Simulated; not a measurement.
## From a trial cell to the properties of LaSi2 in the ThSi2-type structure

**What was measured.** From a printed reference work, data compilation, original work of 1971, for a bulk crystal of LaSi2: lattice constant a 4.322 Å; lattice constant c 13.86 Å.

The results are compared with them further down.

The computed numbers are results of r²SCAN, scalar-relativistic (no spin polarisation) in a plane-wave PAW code at 500 eV, Γ-centred 10×10×10 mesh, 0.05 eV Gaussian smearing. The datasets are the program's generated set soft_2.

The compound is reported in the structure type of the start.

The first cell:

```
CELL_PARAMETERS angstrom
-2.09158 2.09158 7.27236
2.09158 -2.09158 7.27236
2.09158 2.09158 -7.27236
ATOMIC_POSITIONS crystal
La 0.00000 0.00000 0.00000
La 0.75000 0.25000 0.50000
Si 0.41650 0.41650 0.00000
Si 0.16650 0.66650 0.50000
Si 0.33350 0.83350 0.50000
Si 0.58350 0.58350 0.00000
```

The runs in order:

```
run        level    k-mesh                                   kind  V (Å³/atom)  P (GPa)  E − E(final) (meV/atom)  gap on the mesh (eV)
  1  PBE, 420 eV     6×6×6                 cell and atoms relaxed        21.67      0.1                        –                 metal
  2       r²SCAN  10×10×10  shape and atoms relaxed, volume fixed        21.67      0.6                      0.3                 metal
  3       r²SCAN  10×10×10  shape and atoms relaxed, volume fixed        21.76      0.3                      0.1                 metal
  4       r²SCAN  10×10×10  shape and atoms relaxed, volume fixed        21.83      0.0                      0.0                 metal
```

The cell is relaxed to zero pressure at this level.

The final structure (symmetry read at 0.01 Å). The structure is tetragonal, space group I4_1/amd (No. 141). Conventional cell: a = 4.368 Å, b = 4.368 Å, c = 13.735 Å, α = 90.00°, β = 90.00°, γ = 90.00°. La (site symmetry -4m2) has 12 Si at 3.15 to 3.30 Å as nearest neighbours. Si (site symmetry 2mm) has 3 Si at 2.34 to 2.44 Å as nearest neighbours. (Shells end 15 % past the nearest neighbour.)

```tsv
atom	site	symmetry	x	y	z
La	4a	-4m2	0.0000	0.0000	0.0000
Si	8e	2mm.	0.0000	0.0000	0.4149
```

- At the final geometry the gap, band path included, is zero (metallic).
- The equation of state gives B0 = 79 GPa.
- Against the elements' standard states, run alike and uncorrected, the formation energy is -0.70 eV/atom.
- The runs in the table took roughly 15 core-minutes.

**Against experiment.** A measured lattice constant a of LaSi2 is 4.322 Å (a printed reference work, data compilation, original work of 1971); the calculated 4.368 Å misses it by +1.1 %. Against the measured lattice constant c of LaSi2, 13.86 Å (a printed reference work, data compilation, original work of 1971), the calculated 13.735 Å is off by -0.9 %. The calculation is for a static lattice, without zero-point motion or thermal expansion.

Spin–orbit coupling, which matters for such heavy elements, is left out.
